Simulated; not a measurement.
**V2Te6Mo (P-6m2)**

These are results of DFT PBE, scalar-relativistic, plane waves, PAW, not measurements.

Cutoff 420 eV; k points 12×12×2 on the computed 9-atom cell (Γ-centred); Gaussian smearing, width 0.01 eV; collinear spin from starting moments 1.1 1.1 0.0 0.0 0.0 0.0 0.0 0.0 0.0 μB.

The structure is relaxed at this level of theory with its symmetry kept, and needn't be the ground state of this composition.

```xyz
9
Lattice="3.5875 0.0000 0.0000 -1.7937 3.1068 0.0000 0.0000 0.0000 26.0573" Properties=species:S:1:pos:R:3 pbc="T T T"
V     0.0000    0.0000   18.5789
V     0.0000    0.0000    7.4784
Te    0.0000    0.0000   24.2606
Te    0.0000    2.0712   16.8216
Te    0.0000    2.0712    5.7237
Te    0.0000    2.0712   20.3336
Te    0.0000    2.0712    9.2357
Te    0.0000    0.0000    1.7967
Mo    0.0000    2.0712    0.0000
```

Formation energy from the elements' standard states (uncorrected)?

-0.292 eV/atom.

Kohn–Sham band gap?

0.09 eV.

Orbital (Löwdin) character of the top 1 eV of the valence band?

Te 5p 46 %, V 3d 34 %, Mo 4d 16 %.

Orbital (Löwdin) character of the lowest 1 eV of the conduction band?

V 3d 78 %, Te 5p 15 %.

Bader charge by site (e)?

V (2 in the cell) 1.03, Te (2 in the cell) -0.31, Te (2 in the cell) -0.52, Te (2 in the cell) -0.52, Mo (1 in the cell) 0.62.

Total moment?

2.00 μB per cell.

Moment by site (μB)?

V1 1.01, V2 1.01, Te4 -0.06, Te5 -0.06, Te6 -0.06, Te7 -0.06.

Spin-orbit coupling is left out, which matters for the bands of heavy elements. Moments started parallel, and an antiferromagnetic order may lie lower. The cell holds layers, chains or molecules and no dispersion correction was added, so their binding is poorly described.

Only this magnetic start was tried.

The cell was found from a structure generator's guess, not taken from experiment. Kohn–Sham gaps at this level usually fall short of measured ones. Löwdin shares on free-atom orbitals overweight diffuse shells in the empty bands.

Timing: of two of the runs behind this (inputs of 9 atoms), the shorter took 4.1 min of wall time and the longer 4.7 min, on 4 threads of Arm Neoverse V2. For example: PBE cell relaxation, 4.7 min. Launch command: `dft run input.yaml --threads 4 --pin off --max-ram 8192MiB --backend cpu --events-out ev --progress --plain --runs-dir out`. The hosts were shared with other jobs. The program was a development build.
